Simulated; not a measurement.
Hf₃SiO₈ on the sites of tetragonal HfO2 (relaxed group Pmm2) (it has left that coordination) at its r2SCAN geometry, run at 2 levels of theory. All values are calculated for a non-magnetic cell, which may be hypothetical.

The PBE+SOC input:
```yaml
crystal:
  lattice:
    - [3.3915161074, 0.0, 0.0]
    - [0.0, 7.1299677809, 0.0]
    - [0.0, 0.0, 5.3837835403]
  atoms:
    - { symbol: Hf, position: [0.5, 0.2405327258, 0.4827839215] }
    - { symbol: Hf, position: [0.0, 0.0, -0.031481221] }
    - { symbol: O, position: [0.5, 0.0, 0.2580378158] }
    - { symbol: O, position: [0.0, 0.2830479101, 0.1630535209] }
    - { symbol: O, position: [0.0, 0.236207755, 0.678831335] }
    - { symbol: O, position: [0.5, 0.0, 0.7730449998] }
    - { symbol: Hf, position: [0.5, 0.7594672742, 0.4827839215] }
    - { symbol: Si, position: [0.0, 0.5, 0.0310987738] }
    - { symbol: O, position: [0.5, 0.5, 0.4039107431] }
    - { symbol: O, position: [0.0, 0.7169520899, 0.1630535209] }
    - { symbol: O, position: [0.0, 0.763792245, 0.678831335] }
    - { symbol: O, position: [0.5, 0.5, 0.9160513339] }
kpoints:
  mp_grid: { grid: [8, 4, 6] }
  band_path:
    path:
      - [0.0, 0.0, 0.0]
      - [0.5, 0.0, 0.0]
      - [0.5, 0.5, 0.0]
      - [0.0, 0.5, 0.0]
      - [0.0, 0.0, 0.5]
      - [0.5, 0.0, 0.5]
      - [0.5, 0.5, 0.5]
      - [0.0, 0.5, 0.5]
    npoints: 1
hamiltonian:
  xc: pbe
scf:
  occupations: { method: fixed }
  n_extra_bands: 14
magnetization:
  noncollinear: true
  spin_orbit: true
output:
  forces: true
  stress: true
  eigenvalues: true
```

Main results, then, where recorded, the levels near the gap in eV from the Fermi energy (columns number the bands from 0), one row a point of the path (Γ, X, S, Y, Z, U, R, T):
```
Crystal: 12 atoms, lattice volume = 130.187 Å³
Symmetry: 4 space group operations + 4 with time reversal
Magnetic group: BNS 25.58 (UNI 156)
```
```
Basis set: ecut = 420 eV, 2553 PW (Γ)
k-points: 60 of 192 (time reversal used)
SCF converged after 13 iterations
Free energy (F): -52411.640335 eV
Fermi energy:    13.311246 eV
--- Forces (eV/Å), atoms counted from 1 ---
  atom   1  Hf      0.00000    -0.12611    -0.04488
  atom   2  Hf      0.00000      0.00000      0.12971
  atom   3  O       0.00000      0.00000    -0.05266
  atom   4  O       0.00000    -0.24924      0.08320
  atom   5  O       0.00000      0.07039      0.16323
  atom   6  O       0.00000      0.00000    -0.09288
  atom   7  Hf      0.00000      0.12611    -0.04488
  atom   8  Si      0.00000      0.00000    -0.09322
  atom   9  O       0.00000      0.00000    -0.10805
  atom  10  O       0.00000      0.24924      0.08320
  atom  11  O       0.00000    -0.07039      0.16323
  atom  12  O       0.00000      0.00000    -0.18601
--- Stress (GPa, compression-positive) ---
        6.205069       0.000000       0.000000
        0.000000       6.342496       0.000000
        0.000000       0.000000       5.258807
  P = ⅓ Tr σ = 5.9355 GPa (59.355 kbar)
```

With PBE+SOC the gap is 2.97 eV and direct, at Γ.

Question: In the first input these blocks are replaced (the band path and keys that only write files left aside):
```yaml
kpoints:
  mp_grid: { grid: [4, 2, 4] }
hamiltonian:
  xc: pbe0
scf:
  occupations: { method: fixed }
  n_extra_bands: 7
```
(magnetization left out)
What comes out?

Answer:
```
Basis set: ecut = 420 eV, 2553 PW (Γ)
k-points: 18 of 32 (time reversal used)
Exchange kernel: α = 0.2500, full range, Wigner–Seitz truncation, v(0) = 8687.7741 eV·Å³, q-mesh 4×2×4
hybrid outer 1: dexx = +9.656e-2 eV, tail = 3.30e-3 eV
hybrid outer 2: dexx = +1.005e-5 eV, tail = 8.39e-7 eV, Δε = 9.41e-3 eV, ΔF = 1.62e-2 eV/Å
hybrid outer 3: dexx = +1.274e-8 eV, tail = 7.48e-9 eV, Δε = 1.74e-4 eV, ΔF = 1.27e-4 eV/Å
hybrid SCF converged: 3 outer / 16 inner (+4 warm-up)
Free energy (F): -52350.439735 eV
Fermi energy:    11.810459 eV
--- Forces (eV/Å), atoms counted from 1 ---
  atom   1  Hf      0.00000      0.07146    -0.00152
  atom   2  Hf      0.00000      0.00000    -0.07222
  atom   3  O       0.00000      0.00000    -0.03541
  atom   4  O       0.00000      0.02922    -0.00436
  atom   5  O       0.00000    -0.04709      0.01681
  atom   6  O       0.00000      0.00000    -0.03876
  atom   7  Hf      0.00000    -0.07146    -0.00152
  atom   8  Si      0.00000      0.00000      0.10370
  atom   9  O       0.00000      0.00000    -0.04730
  atom  10  O       0.00000    -0.02922    -0.00436
  atom  11  O       0.00000      0.04709      0.01681
  atom  12  O       0.00000      0.00000      0.06818
--- Stress (GPa, compression-positive) ---
       -0.055771       0.000000       0.000000
        0.000000      -0.197975       0.000000
        0.000000       0.000000      -0.272276
  P = ⅓ Tr σ = -0.1753 GPa (-1.753 kbar)
```
```tsv
band_60	band_61	band_62	band_63	band_64	band_65	band_66	band_67
-1.414	-1.360	-0.696	-0.477	0.000	5.343	6.947	6.994
-1.485	-1.457	-0.798	-0.660	-0.172	7.275	7.475	7.516
-1.229	-0.931	-0.796	-0.498	-0.170	7.179	7.377	7.409
-1.385	-1.151	-1.063	-0.895	-0.009	6.126	6.411	7.216
-1.697	-1.151	-0.944	-0.681	-0.454	5.870	6.845	7.175
-1.595	-1.531	-1.060	-0.515	-0.377	7.088	7.593	7.704
-1.422	-1.343	-0.993	-0.597	-0.557	7.066	7.440	7.814
-1.685	-1.587	-1.000	-0.657	-0.543	6.445	6.540	7.158
```
The PBE0 gap is direct at Γ: 5.34 eV. The mean stress, -0.2 GPa, is small, and the program warns that its thresholds are loose for a hybrid's stress.

Small level splittings and stresses of the hybrids carry the error of their coarser meshes.

Totals of different functionals, or with and without spin-orbit coupling, can't be compared.

Only the levels marked +SOC include spin-orbit coupling.

The meshes of the hybrids are coarse, so their gaps aren't converged to the digits shown.

Time and hardware: 5 timed runs behind this (inputs of 12 atoms) took 7.9 to 99 s of wall time each (median 36 s), on one NVIDIA H100 GPU, with 2 threads of AMD EPYC 7R13 (Zen 3). For example: PBE band structure, 7.9 s; r2SCAN relaxation, 36 s; PBE relaxation, 43 s; PBE0 single point, 99 s. This isn't a like-for-like benchmark. The hosts were shared, so the times are rough. The program was a development build.
